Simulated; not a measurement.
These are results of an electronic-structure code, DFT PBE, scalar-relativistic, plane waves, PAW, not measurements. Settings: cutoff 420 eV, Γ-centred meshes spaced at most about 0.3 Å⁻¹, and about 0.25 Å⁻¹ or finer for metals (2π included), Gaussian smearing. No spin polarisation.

Each guess is relaxed in cell and atoms at zero pressure, on a coarse mesh first where it starts far from rest and then on a converged one. The steps can't lower the symmetry of the start, but it can rise. Energies are static (0 K, no zero-point motion).

Two unrelaxed guesses for Al2In3Sb5:

A.

```
CELL_PARAMETERS angstrom
5.66853 0.00000 0.00000
0.00000 14.72627 0.00000
0.00000 0.00000 3.09358
ATOMIC_POSITIONS crystal
Al 0.00000 0.70000 0.00000
Al 0.00000 0.30000 0.00000
In 0.00000 0.90000 0.00000
In 0.00000 0.50000 0.00000
In 0.00000 0.10000 0.00000
Sb 0.50000 0.90000 0.25000
Sb 0.50000 0.70000 0.25000
Sb 0.50000 0.50000 0.25000
Sb 0.50000 0.30000 0.25000
Sb 0.50000 0.10000 0.25000
```

B.

```
CELL_PARAMETERS angstrom
2.94525 0.00000 0.00000
0.00000 5.66853 0.00000
0.00000 0.00000 15.46788
ATOMIC_POSITIONS crystal
Al 0.00000 0.00000 0.40000
Al 0.00000 0.00000 0.60000
In 0.00000 0.00000 0.00000
In 0.00000 0.00000 0.20000
In 0.00000 0.00000 0.80000
Sb 0.00000 0.50000 0.15000
Sb 0.00000 0.50000 0.35000
Sb 0.00000 0.50000 0.55000
Sb 0.00000 0.50000 0.75000
Sb 0.00000 0.50000 0.95000
```

Question: Where do they end, and which end is lower?

Answer: A ends lower, by 44 meV/atom. A: Pmm2 at 25.8 Å³/atom → Pmm2 at 27.8 Å³/atom; B: Pmm2 at 25.8 Å³/atom → Pmmm at 26.9 Å³/atom. Counting Sb atoms around Al and In (those within 1.25 times the shortest such distance or 1.15 times the sum of covalent radii, 1.27 where that leaves under three; a plus sign parts nearer from farther groups; the shortest distance is added where it exceeds 1.18 times the sum of covalent radii), the end of A has Al 2, In 2+2 and the end of B has Al 4 from 3.1 Å, In 4. The end of A and the end of B both hold Sb–Sb chains. End of A. Conventional cell: a = 5.780 Å, b = 15.542 Å, c = 3.098 Å. Al is surrounded by 4 In at 2.94–3.23 Å, 2 Sb at 2.95 Å and 2 Al at 3.10 Å; around In on a site of symmetry m lie 2 Al at 3.00–3.06 Å, 2 Sb at 3.09 Å, 2 In at 3.10 Å and 2 Sb at 3.81 Å; around Sb on a site of symmetry m lie 3 Sb at 2.95–3.10 Å, 2 In at 3.09 Å and 1 Sb at 3.37 Å; 3 more sites not described. End of B. Conventional cell: a = 3.026 Å, b = 5.519 Å, c = 16.136 Å. Al is surrounded by 3 Al at 2.89–3.03 Å, 4 Sb at 3.11–3.21 Å and 1 In at 3.22 Å; In on a site of symmetry mmm is surrounded by 2 In at 3.03 Å, 4 Sb at 3.20 Å and 2 In at 3.41 Å; Sb on a site of symmetry mm2 is surrounded by 2 Sb at 3.03 Å, 4 In at 3.20–3.29 Å and 2 Sb at 3.23–3.37 Å; 3 more sites not described.

Ends held by symmetry can be saddle points. Even the lowest of the cells shown lies +0.09 eV/atom against the elements. These runs have no spin–orbit coupling, which can matter for Sb. Some candidate types were left out of the draw beforehand, so a known form may be missing.
